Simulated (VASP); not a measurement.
# B9H3N10 in VASP: notebook

One slab, B9H3N10, is run at these levels: PBE+D3(BJ); tasks: single point.

Everything below comes from runs of VASP 6.6.1. Logs are shortened: lines on timing, memory, paths and dates and some standing lists are left out, and cuts for length are marked.

## Step 1: Starting point

The cell holds a slab with vacuum, 22 atoms: a = 7.530 Å, b = 7.530 Å, c = 13.000 Å, α = 90.00°, β = 90.00°, γ = 120.00°.

The cell was built by a generator and needn't be a form met in nature.

## Step 2: Single point, PBE+D3(BJ)

Input file INCAR:

```
SYSTEM = B9H3N10
  PREC = Accurate
  ENCUT = 520
  EDIFF = 1E-6
  ISMEAR = 0
  SIGMA = 0.02
  LREAL = Auto
  LASPH = .TRUE.
  NELM = 60
  ALGO = Fast
  ISIF = 2
  LWAVE = .FALSE.
  LCHARG = .TRUE.
  GGA = PE
  IVDW = 12
  LELF = .TRUE.
  LVHAR = .TRUE.
  NBANDS = 57
```

Input file KPOINTS:

```
regular mesh
0
G
  2 2 1
  0 0 0
```

Input file POSCAR:

```
B9H3N10
1.0
    7.5300000000      0.0000000000      0.0000000000
   -3.7650000000      6.5211710000      0.0000000000
    0.0000000000      0.0000000000     13.0000000000
B N H
9 10 3
Direct
    0.0051963955      0.0145275472      0.0498638090
    0.0051535720      0.3480692209      0.0504630105
    0.0049970350      0.6812163127      0.0502800308
    0.3385092231      0.0146546395      0.0501979053
    0.3387565797      0.3480898785      0.0498342101
    0.3384474912      0.6812119006      0.0501578130
    0.6717198294      0.0145930779      0.0501772504
    0.6717461270      0.3481120607      0.0499573637
    0.6717115312      0.6809001777      0.0501730627
    0.2273789961      0.1257267537      0.0500312501
    0.2273765476      0.4590597186      0.0502872526
    0.2273545270      0.7923763521      0.0504912023
    0.5606986621      0.1257120766      0.0502074354
    0.5606489187      0.4589491272      0.0487327575
    0.5606779004      0.7923821076      0.0501891523
    0.8940221411      0.1256857875      0.0505553567
    0.8940325247      0.4590611681      0.0502332368
    0.8940620662      0.7924485733      0.0497432395
    0.6743883504      0.7365193996      0.2964789749
    0.8032051633      0.8610518654      0.2682576617
    0.5551332125      0.7585217961      0.2773425342
    0.6862140058      0.7468348585      0.3748073903
```

Potentials or basis: VASP PAW PBE potentials, release 64 (B, N, H).

Run with:

```console
$ cat potpaw_PBE.64/B/POTCAR potpaw_PBE.64/N/POTCAR potpaw_PBE.64/H/POTCAR > POTCAR
$ mpirun -np 1 vasp_std > vasp.out
```

OUTCAR:

```text
SYSTEM = B9H3N10
   PREC = Accurate
   ENCUT = 520
   EDIFF = 1E-6
   ISMEAR = 0
   LREAL = Auto
   LASPH = .TRUE.
   NELM = 60
   ISIF = 2
   GGA = PE
   IVDW = 12
 IVDW          = 12

 ion  position               nearest neighbor table
   1  0.005  0.015  0.050-  18 1.45  10 1.45  16 1.45
   2  0.005  0.348  0.050-  17 1.45  11 1.45  16 1.45
   3  0.005  0.681  0.050-  17 1.45  18 1.45  12 1.45
   4  0.339  0.015  0.050-  13 1.45  10 1.45  12 1.45
   5  0.339  0.348  0.050-  14 1.45  11 1.45  10 1.45
   6  0.338  0.681  0.050-  11 1.45  15 1.45  12 1.45
[... 11 lines left out ...]
  18  0.894  0.792  0.050-   1 1.45   3 1.45   9 1.45
  19  0.674  0.737  0.296-  22 1.02  21 1.02  20 1.02
  20  0.803  0.861  0.268-  19 1.02
  21  0.555  0.759  0.277-  19 1.02
  22  0.686  0.747  0.375-  19 1.02

  LATTYP: Found a hexagonal cell.
 ALAT       =     7.5300000000
 C/A-ratio  =     1.7264276228

  Lattice vectors:

 A1 = (   7.5300000000,   0.0000000000,   0.0000000000)
 A2 = (  -3.7650000000,   6.5211710000,   0.0000000000)
 A3 = (   0.0000000000,   0.0000000000,  13.0000000000)

Analysis of symmetry for initial positions (statically):
=====================================================================
 Subroutine PRICEL returns:
 Original cell was already a primitive cell.

 Routine SETGRP: Setting up the symmetry group for a
 hexagonal supercell.

 Subroutine GETGRP returns: Found  1 space group operations
 (whereof  1 operations were pure point group operations)
 out of a pool of 24 trial point group operations.

The static configuration has the point symmetry C_1 .

Analysis of symmetry for dynamics (positions and initial velocities):
=====================================================================
 Subroutine PRICEL returns:
 Original cell was already a primitive cell.

 Routine SETGRP: Setting up the symmetry group for a
 hexagonal supercell.

 Subroutine GETGRP returns: Found  1 space group operations
 (whereof  1 operations were pure point group operations)
 out of a pool of 24 trial point group operations.

The dynamic configuration has the point symmetry C_1 .

 Subroutine INISYM returns: Found  1 space group operations
 (whereof  1 operations are pure point group operations),
 and found     1 'primitive' translations

----------------------------------------------------------------------------------------

                                     Primitive cell

  volume of cell :     638.3574

  direct lattice vectors                    reciprocal lattice vectors
     7.530000000  0.000000000  0.000000000     0.132802125  0.076673346  0.000000000
    -3.765000000  6.521171000  0.000000000     0.000000000  0.153346692  0.000000000
     0.000000000  0.000000000 13.000000000     0.000000000  0.000000000  0.076923077

  length of vectors
     7.530000000  7.529999748 13.000000000     0.153346687  0.153346692  0.076923077

  position of ions in fractional coordinates (direct lattice)
     0.005196396  0.014527547  0.049863809
     0.005153572  0.348069221  0.050463011
     0.004997035  0.681216313  0.050280031
     0.338509223  0.014654640  0.050197905
     0.338756580  0.348089878  0.049834210
     0.338447491  0.681211901  0.050157813
[... 14 lines left out ...]
     0.555133213  0.758521796  0.277342534
     0.686214006  0.746834859  0.374807390

  ion indices of the primitive-cell ions
   primitive index   ion index
                 1           1
                 2           2
                 3           3
                 4           4
                 5           5
                 6           6
[... 14 lines left out ...]
                21          21
                22          22

----------------------------------------------------------------------------------------

 KPOINTS: regular mesh

Automatic generation of k-mesh.
 Grid dimensions read from file:
 generate k-points for:    2    2    1

 Generating k-lattice:

  Cartesian coordinates                     Fractional coordinates (reciprocal lattice)
     0.066401062  0.038336673  0.000000000     0.500000000  0.000000000  0.000000000
     0.000000000  0.076673346  0.000000000     0.000000000  0.500000000  0.000000000
     0.000000000  0.000000000  0.076923077     0.000000000  0.000000000  1.000000000

  Length of vectors
     0.076673343  0.076673346  0.076923077

  Shift w.r.t. Gamma in fractional coordinates (k-lattice)
     0.000000000  0.000000000  0.000000000

 Subroutine IBZKPT returns following result:
 ===========================================

 Found      4 irreducible k-points:

 Following reciprocal coordinates:
            Coordinates               Weight
  0.000000  0.000000  0.000000      1.000000
  0.500000  0.000000  0.000000      1.000000
  0.000000  0.500000  0.000000      1.000000
  0.500000  0.500000  0.000000      1.000000
   k-points           NKPTS =      4   k-points in BZ     NKDIM =      4   number of bands    NBANDS=     57
   number of dos      NEDOS =    301   number of ions     NIONS =     22
   total plane-waves  NPLWV = 307328
   dimension x,y,z NGX =    56 NGY =   56 NGZ =   98
   dimension x,y,z NGXF=   112 NGYF=  112 NGZF=  196
   ions per type =               9  10   3
   NGX,Y,Z   is equivalent  to a cutoff of  12.36, 12.36, 12.53 a.u.
   NGXF,Y,Z  is equivalent  to a cutoff of  24.73, 24.73, 25.06 a.u.
 SYSTEM =  B9H3N10
   PREC   = accura    normal or accurate (medium, high low for compatibility)
   ISTART =      0    job   : 0-new  1-cont  2-samecut
   ICHARG =      2    charge: 1-file 2-atom 10-const
   ISPIN  =      1    spin polarized calculation?
   LNONCOLLINEAR =      F non collinear calculations
   LSORBIT =      F    spin-orbit coupling
   LASPH  =      T    aspherical Exc in radial PAW
   ENCUT  =  520.0 eV  38.22 Ry    6.18 a.u.  14.00 14.00 24.17*2*pi/ulx,y,z
   NELM   =     60;   NELMIN=  2; NELMDL= -5     # of ELM steps
   EDIFF  = 0.1E-05   stopping-criterion for ELM
   LREAL  =      T    real-space projection
   EDIFFG = 0.1E-04   stopping-criterion for IOM
   NSW    =      0    number of steps for IOM
   IBRION =     -1    ionic relax: 0-MD 1-quasi-New 2-CG
   NFREE  =      0    steps in history (QN), initial steepest desc. (CG)
   ISIF   =      2    stress and relaxation
   ISYM   =      2    0-nonsym 1-usesym 2-fastsym
   POTIM  = 0.5000    time-step for ionic-motion
   TEBEG  =    0.0;   TEEND  =   0.0 temperature during run
   PSTRESS=    0.0 pullay stress
   NELECT =      80.0000    total number of electrons
   NUPDOWN=      -1.0000    fix difference up-down
   EMIN   =  10.00;   EMAX   =-10.00  energy-range for DOS
   EFERMI =   0.00;   METHOD = LEGACY
   ISMEAR =     0;   SIGMA  =   0.02  broadening in eV -4-tet -1-fermi 0-gaus
   EFERMI_NEDOS =   21; number of points for ismear=-14 and -15
   IALGO  =     68    algorithm
   IMIX   =      4    mixing-type and parameters
     AMIX     =   0.40;   BMIX     =  1.00
     AMIX_MAG =   1.60;   BMIX_MAG =  1.00
  volume/ion in A,a.u.               =      29.02       195.81
  Fermi-wavevector in a.u.,A,eV,Ry     =   0.819251  1.548159  9.131847  0.671172
  Thomas-Fermi vector in A             =   1.930022
   LORBIT       =      0    0 simple, 1 ext, 2 COOP (PROOUT), +10 PAW based schemes
   GGA     = PE    functional components
   LHFCALC =     F    Hartree Fock is set to
   AEXX    =    0.0000 exact exchange contribution
   IVDW    =    12    specifies the selected vdW correction
   LEPSILON=     F    determine dielectric tensor
   LRPA    =     F    only Hartree local field effects (RPA)
 non-spin polarized calculation
 RMM-DIIS sequential band-by-band and
 Gauss-broadening in eV      SIGMA  =   0.02
  energy-cutoff  :      520.00
  volume of cell :      638.36
 maximum number of plane-waves:     17178
   NGX = 29   NGY = 29   NGZ = 49

 number of electron      79.9999997 magnetization

 Free energy of the ion-electron system (eV)
  ---------------------------------------------------
  ext. energy  EPLUGINS =         0.00000000
  ---------------------------------------------------
  free energy    TOTEN  =      -177.96725668 eV

  energy without entropy =     -177.96725668  energy(sigma->0) =     -177.96725668

 E-fermi :  -3.3552     XC(G=0):  -3.7613

 val. band max:       -3.4943376187   @ k =   0.0000   0.0000   0.0000
 cond. band min:       0.8187946163   @ k =   0.0000   0.0000   0.0000
 fundamental gap:      4.3131322350
 Fermi energy:        -3.3552216950

 k-point     1 :       0.0000    0.0000    0.0000
  band No.  band energies     occupation
      1     -21.1257      2.00000
      2     -19.2107      2.00000
      3     -19.2064      2.00000
      4     -19.1962      2.00000
      5     -19.1946      2.00000
      6     -19.1867      2.00000
[... 44 lines left out ...]
     51       3.5823      0.00000
     52       3.9567      0.00000

 k-point     2 :       0.5000    0.0000    0.0000
  band No.  band energies     occupation
      1     -20.6061      2.00000
      2     -20.5968      2.00000
      3     -19.6251      2.00000
      4     -19.6191      2.00000
      5     -18.9231      2.00000
      6     -18.1598      2.00000
[... 44 lines left out ...]
     51       3.3632      0.00000
     52       3.4658      0.00000

 k-point     3 :       0.0000    0.5000    0.0000
  band No.  band energies     occupation
      1     -20.6116      2.00000
      2     -20.5912      2.00000
      3     -19.6228      2.00000
      4     -19.6214      2.00000
      5     -18.9235      2.00000
      6     -18.1604      2.00000
[... 44 lines left out ...]
     51       3.3589      0.00000
     52       3.5660      0.00000

 k-point     4 :       0.5000    0.5000    0.0000
  band No.  band energies     occupation
      1     -20.6100      2.00000
      2     -20.5928      2.00000
      3     -19.6235      2.00000
      4     -19.6208      2.00000
      5     -18.9232      2.00000
      6     -18.1613      2.00000
[... 44 lines left out ...]
     51       3.3628      0.00000
     52       3.5984      0.00000
 [bands above 52 left out]

------------------------ aborting loop because EDIFF is reached ----------------------------------------

 Edisp (eV)   -1.53964

 E8    (eV) :    -0.4790

  FORCE on cell =-STRESS in cart. coord.  units (eV):
  Direction    XX          YY          ZZ          XY          YZ          ZX
  --------------------------------------------------------------------------------------
  -------------------------------------------------------------------------------------
  Total      -0.55051    -0.56436    -0.25357     0.01749     0.01373     0.00255
  in kB      -1.38170    -1.41646    -0.63642     0.04389     0.03445     0.00640
  external pressure =       -1.14 kB  Pullay stress =        0.00 kB

 VOLUME and BASIS-vectors are now :
 -----------------------------------------------------------------------------
  energy-cutoff  :      520.00
  volume of cell :      638.36
      direct lattice vectors                 reciprocal lattice vectors
     7.530000000  0.000000000  0.000000000     0.132802125  0.076673346  0.000000000
    -3.765000000  6.521171000  0.000000000     0.000000000  0.153346692  0.000000000
     0.000000000  0.000000000 13.000000000     0.000000000  0.000000000  0.076923077

 POSITION                                       TOTAL-FORCE (eV/Angst)
 -----------------------------------------------------------------------------------
     -0.01557      0.09474      0.64823         0.001403      0.000495     -0.000069
     -1.27167      2.26982      0.65602        -0.000522     -0.000364      0.000412
     -2.52715      4.44233      0.65364         0.000045     -0.001470     -0.001492
      2.49380      0.09557      0.65257         0.000890     -0.001547     -0.000468
      1.24028      2.26995      0.64784         0.000389     -0.001817      0.000983
     -0.01625      4.44230      0.65205        -0.002034      0.001834      0.000769
[... 14 lines left out ...]
      1.32432      4.94645      3.60545         0.009485     -0.020394     -0.010963
      2.35536      4.87024      4.87250         0.012351     -0.011536     -0.003263
 -----------------------------------------------------------------------------------
    total drift:                                0.001341     -0.000374      0.000442

  FREE ENERGIE OF THE ION-ELECTRON SYSTEM (eV)
  ---------------------------------------------------
  free  energy   TOTEN  =      -179.5068918482 eV

  energy  without entropy=     -179.5068918482  energy(sigma->0) =     -179.50689185
```

Wall time 6 min (1 thread of Intel Xeon Platinum 8559C (Emerald Rapids), shared host); peak memory 0.7 GiB.

What came out:

```
Free energy                : -179.5069 eV
Largest force              : 0.071 eV/Å
Band gap on the k mesh     : 4.31 eV, direct
Dispersion energy per atom : -0.070 eV
```

Forces in eV/Å, atoms in the order of the input:
```
B    0.001  0.000  0.000
B   -0.001  0.000  0.000
B    0.000 -0.001 -0.001
B    0.001 -0.002  0.000
B    0.000 -0.002  0.001
B   -0.002  0.002  0.001
B   -0.001  0.001  0.000
B    0.002  0.000  0.000
B    0.001 -0.001  0.003
N    0.000  0.000  0.000
N    0.000 -0.001 -0.001
N    0.000  0.000  0.000
N    0.001  0.000 -0.001
N    0.000  0.000  0.000
N    0.001  0.000 -0.001
N   -0.001 -0.001  0.000
N    0.000 -0.001  0.000
N   -0.001  0.000  0.000
N   -0.034  0.061  0.012
H    0.011 -0.024  0.002
H    0.009 -0.020 -0.011
H    0.012 -0.012 -0.003
```

Levels at points of the mesh, in eV from the valence-band top:
```tsv
k point	band 37	band 38	band 39	band 40	band 41	band 42	band 43	band 44
(0.00, 0.00, 0.00)	-1.35	-0.48	-0.01	0.00	4.31	4.65	4.67	5.38
(0.50, 0.00, 0.00)	-1.06	-1.05	-0.90	-0.47	4.77	5.12	5.34	5.43
(0.00, 0.50, 0.00)	-1.07	-1.05	-0.90	-0.47	4.77	5.00	5.42	5.45
(0.50, 0.50, 0.00)	-1.06	-1.05	-0.91	-0.47	4.77	5.03	5.41	5.43
```

Caveat: the k mesh is coarse (spacing up to 0.48 Å⁻¹), so the values aren't converged.

[end of part 1 of 2]
